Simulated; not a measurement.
# LaBr3 (BiF3 type): response to moved atoms and strain

How does LaBr3 (BiF3 type) push back when it is distorted? Each run changes the relaxed cell in one way. This structure was made by substitution into a known type, so it needn't be the compound's stable form.

Program: an electronic-structure code. Level of theory: DFT PBEsol, scalar-relativistic, plane waves, PAW. These are calculated values, not measurements.

### Step 1. The starting structure

It takes space group Fm-3m (No. 225, cubic). The conventional cell has a = 7.428 Å, b = 7.428 Å, c = 7.428 Å, α = 90.00°, β = 90.00°, γ = 90.00°. La (site symmetry m-3m) is surrounded by 8 Br at 3.22 Å. Br (site symmetry m-3m) is surrounded by 8 Br at 3.22 Å. Br (site symmetry -43m) has 4 La at 3.22 Å and 4 Br at 3.22 Å as nearest neighbours.

Coordinates:

```cif
data_structure
_symmetry_space_group_name_H-M 'Fm-3m'
_symmetry_Int_Tables_number 225
_cell_length_a 7.4282
_cell_length_b 7.4282
_cell_length_c 7.4282
_cell_angle_alpha 90.000
_cell_angle_beta 90.000
_cell_angle_gamma 90.000
_cell_volume 409.88
loop_
_atom_site_label
_atom_site_type_symbol
_atom_site_symmetry_multiplicity
_atom_site_Wyckoff_symbol
_atom_site_fract_x
_atom_site_fract_y
_atom_site_fract_z
_atom_site_occupancy
La1 La 4 a 0.00000 0.00000 0.00000 1
Br1 Br 4 b 0.50000 0.00000 0.00000 1
Br2 Br 8 c 0.25000 0.75000 0.75000 1
```

This cell comes from an earlier session at PBEsol: 25.617 Å³/atom at 0.00 GPa, on a 8×8×8 mesh.

The changes: atom 3 (Br) moved 0.12 Å along z; strain e4 = +0.03, atoms carried along.

### Step 2. Atom 3 (Br) moved 0.12 Å along z

The input, input.yaml:

```yaml
crystal:
  lattice:
    - [0.0, 3.7141113296, 3.7141113296]
    - [3.7141113296, 0.0, 3.7141113296]
    - [3.7141113296, 3.7141113296, 0.0]
  atoms:
    - { symbol: La, position: [0.0, 0.0, 0.0] }
    - { symbol: Br, position: [0.5, 0.5, 0.5] }
    - { symbol: Br, position: [0.2661546046, 0.2661546046, 0.2338453954] }
    - { symbol: Br, position: [0.75, 0.75, 0.75] }
basis:
  ecutwfc: 420
  ecutrho_ratio: 4
kpoints:
  mp_grid: { grid: [8, 8, 8] }
hamiltonian:
  xc: pbesol
scf:
  occupations: { method: gaussian, width: 0.05 }
output:
  forces: true
  stress: true
  eigenvalues: true
```

The program printed (excerpt; [...] marks lines left out):

```text
Warning: RAYON_NUM_THREADS=4 ignored (pool sized by the plan → 4); use --threads N
[...]
Pseudopotentials: kind: paw
Pseudopotential: La, paw, valence charge 11, recommended cutoff 420 eV (normal), La.paw
Pseudopotential: Br, paw, valence charge 7, recommended cutoff 420 eV (normal), Br.paw
Functional definition: PBEsol
[...]
Crystal: 4 atoms, lattice volume = 102.470 Å³
Basis set: ecut = 420 eV, 1989 PW (Γ), exchange–correlation on 72×72×72 points (8 copies of the dense FFT grid, shifted against one another)
Bands: 20, of which v1, the nominal top of the filled ones, is band 16 counted from 1 (15 counted from 0)
Symmetry: 4 space group operations
Space group: Imm2 (ITA 44), of the structure as read, at distance tolerance 4.7e-5 Å
k-points: 95 of 512 (time reversal used)
[...]
SCF iter   1: F=—  HF=-14377.330034 eV  |F-HF|=—  |Δ(HF+E_count)|=         —  Δρ=4.31e-3  dr2=3.96e-2  ethr=1.77e-3  ⟨swp⟩=5.7  Hψ=8223  notcnv=0
[...]
SCF iter   7: F=-14377.320441 eV  HF=-14377.320441 eV  |F-HF|=8.93e-9  |Δ(HF+E_count)|=   9.79e-8  Δρ=3.05e-6  dr2=1.20e-8  ethr=3.13e-10  ⟨swp⟩=7.0  Hψ=9667  notcnv=0
[...]
SCF converged after 7 iterations
Free energy (F): -14377.320441 eV
[...]
E sigma→0 (E₀):  -14377.320441 eV
Fermi energy:    8.750132 eV
[...]
--- Forces (eV/Å), atoms counted from 1 ---
  atom   1  La     0.00000000    -0.00000000     0.13889562
  atom   2  Br    -0.00000000    -0.00000000     0.29242074
  atom   3  Br     0.00000000    -0.00000000    -0.55167320
  atom   4  Br    -0.00000000     0.00000000     0.12037114
[...]
--- Stress (GPa, compression-positive) ---
        0.169844       0.695589      -0.000000
        0.695589       0.169844      -0.000000
       -0.000000      -0.000000       0.124537
  P = ⅓ Tr σ = 0.1547 GPa (1.547 kbar)
--- Band table (eV; the first three rows and the last of 95) ---
  k-point 0: bands = ["-24.8054", "-8.4046", "-8.3991", "-8.3901", "-7.4303", "-6.2274", "-5.0236", "3.7935", "3.8268", "3.8825", "4.7348", "4.8901", "5.0094", "7.1690", "7.3373", "7.5439", "9.6739", "9.7015", "9.9035", "9.9070"]
[...]
```

Run time: 3 s. Hardware: 4 threads of an x86-64 CPU, shared host; peak memory 0.54 GiB.

This gives: volume 25.617 Å³/atom, pressure 0.15 GPa, mesh gap 1.85 eV.

Forces on the atoms, as numbers:

```csv
atom,x (eV/Å),y (eV/Å),z (eV/Å)
La1,0.000,0.000,0.139
Br2,0.000,0.000,0.292
Br3,0.000,0.000,-0.552
Br4,0.000,0.000,0.120
```

### Step 3. Strain e4 = +0.03, atoms carried along

The input, input.yaml:

```yaml
crystal:
  lattice:
    - [0.0, 3.7698229995, 3.7698229995]
    - [3.7141113296, 0.0557116699, 3.7141113296]
    - [3.7141113296, 3.7141113296, 0.0557116699]
  atoms:
    - { symbol: La, position: [0.0, 0.0, 0.0] }
    - { symbol: Br, position: [0.5, 0.5, 0.5] }
    - { symbol: Br, position: [0.25, 0.25, 0.25] }
    - { symbol: Br, position: [0.75, 0.75, 0.75] }
basis:
  ecutwfc: 420
  ecutrho_ratio: 4
kpoints:
  mp_grid: { grid: [8, 8, 8] }
hamiltonian:
  xc: pbesol
scf:
  occupations: { method: gaussian, width: 0.05 }
output:
  forces: true
  stress: true
  eigenvalues: true
```

The program printed (excerpt; [...] marks lines left out):

```text
Warning: RAYON_NUM_THREADS=4 ignored (pool sized by the plan → 4); use --threads N
[...]
[... 4 set-up lines as earlier in the session ...]
[...]
Crystal: 4 atoms, lattice volume = 102.446 Å³
Basis set: ecut = 420 eV, 2013 PW (Γ), exchange–correlation on 72×72×72 points (8 copies of the dense FFT grid, shifted against one another)
Bands: 20, of which v1, the nominal top of the filled ones, is band 16 counted from 1 (15 counted from 0)
Symmetry: 8 space group operations
Space group: Immm (ITA 71), of the structure as read, at distance tolerance 4.7e-5 Å
k-points: 95 of 512
[...]
SCF iter   1: F=—  HF=-14377.351653 eV  |F-HF|=—  |Δ(HF+E_count)|=         —  Δρ=4.33e-3  dr2=4.05e-2  ethr=1.77e-3  ⟨swp⟩=5.8  Hψ=8232  notcnv=0
[...]
SCF iter   7: F=-14377.341570 eV  HF=-14377.341570 eV  |F-HF|=1.01e-8  |Δ(HF+E_count)|=   9.22e-8  Δρ=2.95e-6  dr2=1.18e-8  ethr=3.13e-10  ⟨swp⟩=6.9  Hψ=9397  notcnv=0
[...]
SCF converged after 7 iterations
Free energy (F): -14377.341570 eV
[...]
E sigma→0 (E₀):  -14377.341570 eV
Fermi energy:    8.709144 eV
[...]
--- Forces (eV/Å), atoms counted from 1 ---
  atom   1  La    -0.00000000     0.00000000     0.00000000
  atom   2  Br     0.00000000     0.00000000     0.00000000
  atom   3  Br     0.11117467     0.00000000     0.00000000
  atom   4  Br    -0.11117467     0.00000000    -0.00000000
[...]
--- Stress (GPa, compression-positive) ---
        0.109199       0.000000       0.000000
        0.000000       0.081927      -1.245469
        0.000000      -1.245469       0.081927
  P = ⅓ Tr σ = 0.0910 GPa (0.910 kbar)
--- Band table (eV; the first three rows and the last of 95) ---
  k-point 0: bands = ["-24.8018", "-8.3962", "-8.3949", "-8.3879", "-7.4246", "-6.2247", "-5.0206", "3.8387", "3.8415", "3.8434", "4.8100", "4.8771", "4.9525", "7.2602", "7.3549", "7.4394", "9.6812", "9.6869", "9.9011", "9.9092"]
[...]
```

It took 2 s on 4 threads of an x86-64 CPU, shared host; peak memory 0.57 GiB.

Result: volume 25.612 Å³/atom, pressure 0.09 GPa, gap on the mesh 1.94 eV.

Forces on the atoms, as numbers:

```csv
atom,x (eV/Å),y (eV/Å),z (eV/Å)
Br3,0.111,0.000,0.000
Br4,-0.111,0.000,0.000
```

### Step 4. Results

| change | change of free energy (meV/atom) | largest force (eV/Å) | largest change of stress (GPa) |
| --- | --- | --- | --- |
| atom 3 (Br) moved 0.12 Å along z | 8.27 | 0.552 | 0.70 |
| strain e4 = +0.03, atoms carried along | 2.99 | 0.111 | 1.25 |

Moving atom 3 by 0.12 Å meets a restoring force of 0.552 eV/Å along the move, a force constant of about 4.6 eV/Å². The strain e4 = +0.03 changes that stress component by -1.25 GPa (compression positive), a ratio of 42 GPa; that is a secant over a finite strain with the atoms carried along, not the elastic constant. No change lowers the energy by more than 0.5 meV/atom; other distortions weren't tried.
